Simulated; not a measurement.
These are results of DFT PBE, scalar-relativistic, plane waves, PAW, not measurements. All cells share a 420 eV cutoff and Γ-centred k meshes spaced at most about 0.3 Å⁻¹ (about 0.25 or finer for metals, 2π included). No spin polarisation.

Each guess is relaxed in cell and atoms at zero pressure, on a coarse mesh first where it starts far from rest and then on a converged one. The steps can't lower the symmetry of the start, but it can rise. Energies are static (0 K, no zero-point motion).

Two unrelaxed guesses for Li3LaTe:

A.

```
CELL_PARAMETERS angstrom
4.52844 0.00000 0.00000
0.00000 4.52844 0.00000
0.00000 0.00000 4.52844
ATOMIC_POSITIONS crystal
Li 0.00000 0.50000 0.50000
Li 0.50000 0.00000 0.50000
Li 0.50000 0.50000 0.00000
La 0.50000 0.50000 0.50000
Te 0.00000 0.00000 0.00000
```

B.

```
CELL_PARAMETERS angstrom
4.69683 0.00000 0.00000
0.00000 4.69683 0.00000
0.00000 0.00000 4.69683
ATOMIC_POSITIONS crystal
Li 0.50000 0.00000 0.00000
Li 0.00000 0.50000 0.00000
Li 0.00000 0.00000 0.50000
La 0.00000 0.00000 0.00000
Te 0.50000 0.50000 0.50000
```

Task: Do they relax into the same structure? If not, which is lower?

Result: Yes. Both fall into one structure. A: Pm-3m at 18.6 Å³/atom → Pm-3m (antiperovskite type) at 36.2 Å³/atom; B: Pm-3m at 20.7 Å³/atom → Pm-3m (antiperovskite type) at 36.2 Å³/atom. Conventional cell: a = 5.656 Å. Li is surrounded by 2 La at 2.83 Å, 4 Te at 4.00 Å and 8 Li at 4.00 Å; La has 6 Li at 2.83 Å; Te has 12 Li at 4.00 Å (long contacts).

```cif
data_structure
_symmetry_space_group_name_H-M 'P 1'
_symmetry_Int_Tables_number 1
_cell_length_a 5.6564
_cell_length_b 5.6564
_cell_length_c 5.6564
_cell_angle_alpha 90.000
_cell_angle_beta 90.000
_cell_angle_gamma 90.000
_cell_volume 180.97
loop_
_atom_site_label
_atom_site_type_symbol
_atom_site_fract_x
_atom_site_fract_y
_atom_site_fract_z
_atom_site_occupancy
Li1 Li 0.00000 0.50000 0.50000 1
Li2 Li 0.50000 0.00000 0.50000 1
Li3 Li 0.50000 0.50000 0.00000 1
La1 La 0.50000 0.50000 0.50000 1
Te1 Te 0.00000 0.00000 0.00000 1
```

Ends held by symmetry can be saddle points. This end isn't the lowest form computed: that has space group I4mm (No. 107) and lies 1.52 eV/atom below it. Even the lowest of the cells shown lies +0.94 eV/atom against the elements. These runs have no spin–orbit coupling, which can matter for Te. Some types were kept out of the candidates beforehand, so the set may lack a known form.
